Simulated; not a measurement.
## Equation of state of tin, alpha-Sn (diamond)

Method: DFT, r2SCAN, plane waves (500 eV) with PAW, scalar-relativistic. The PAW files were generated under PBE, with cores re-solved for the functional.

The cell is scaled uniformly from the relaxed one, with fractional coordinates and shape fixed. Energies are extrapolated to zero smearing, pressures are those at the given smearing. Magnetic state: spin not included.

```csv
V (Å³/atom),E − E₀ (meV/atom),P (GPa)
31.168,86.3,7.42
32.585,35.0,4.35
34.002,7.9,1.91
35.419,0.0,-0.01
36.835,7.3,-1.53
38.252,26.5,-2.73
39.669,55.2,-3.67
```

**Question.** Fit a third-order Birch-Murnaghan equation.

**Answer.** V₀ = 35.39 Å³/atom, B₀ = 43 GPa, B₀′ = 4.9.

Timing: 7 timed runs behind this (r2SCAN equation of state; inputs of 2 atoms) took 18 to 22 s of wall time each (median 20 s), on one thread (processor not recorded). The program was a development build.
